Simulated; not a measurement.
# 49Ti NMR of the central transition in TiH8N2F6

Cell: a computed structure from the Materials Project (it need not be an observed phase), ions relaxed with PBE at fixed cell.

Space group P-3m1 (No. 164); a = 5.8237, c = 4.8865 Å, γ = 120.00°.

```csv
site,Wyckoff,site symmetry,x,y,z
Ti,1a,-3m.,0.0000,0.0000,0.0000
H2,6i,.m.,0.1407,0.5704,0.2486
H5,2d,3m.,0.6667,0.3333,0.4715
N,2d,3m.,0.3333,0.6667,0.3178
F,6i,.m.,0.8441,0.1559,0.2147
```

One atom of each set is listed.

Level of theory: DFT, r2SCAN, plane waves and PAW, scalar-relativistic, 500 eV cutoff, Γ-centred 5×5×5 k-points, Fermi–Dirac smearing 0.02 eV.

49Ti has I = 7/2 and Q = 247.0 mb (Pyykkö 2018); at 28.2 T its Larmor frequency is ν₀ = 67.8 MHz. Only the quadrupole interaction is simulated: positions count from each site's isotropic chemical shift, and J coupling is left out, as are shift anisotropy and dipolar coupling, which fast spinning averages.

Question: Simulate the second-order pattern (fast magic-angle spinning, Gaussian broadening 0.3 kHz) of site Ti (6 F at 1.89 Å).

Answer: The calculation gives C_Q = 8.82 MHz and η = 0.00, so ν_Q = 0.630 MHz and the centre of gravity lies at -43.2 ppm (-2.93 kHz).

```
offset (kHz)  height
      -7.636       0
      -7.456       1
      -7.277       3
      -7.098       5
      -6.918       5
      -6.739       5
      -6.560       5
      -6.380       5
      -6.201       5
      -6.022       5
      -5.842       6
      -5.663       6
      -5.483       6
      -5.304       6
      -5.125       6
      -4.945       7
      -4.766      21
      -4.587      64
      -4.407      75
      -4.228      56
      -4.049      46
      -3.869      41
      -3.690      39
      -3.511      37
      -3.331      36
      -3.152      36
      -2.973      36
      -2.793      36
      -2.614      36
      -2.434      37
      -2.255      39
      -2.076      41
      -1.896      44
      -1.717      49
      -1.538      57
      -1.358      74
      -1.179     100
      -1.000      69
      -0.820      13
      -0.641       0
```

An axis of threefold or higher order runs through Ti, so V_zz lies along it and η is zero.

The largest force is 0.3 eV/Å, so the atoms aren't at the calculated equilibrium and relaxing them would move these values.

The run took 17 s of wall time (18 s of CPU time) and 0.86 GiB at its peak, on 1 thread of AMD EPYC 7R13 Processor (Zen 3) (x86_64; 2 cores open to the job, memory cap 2.5 GiB, no GPU), a shared host with a load of 0.6 a core.
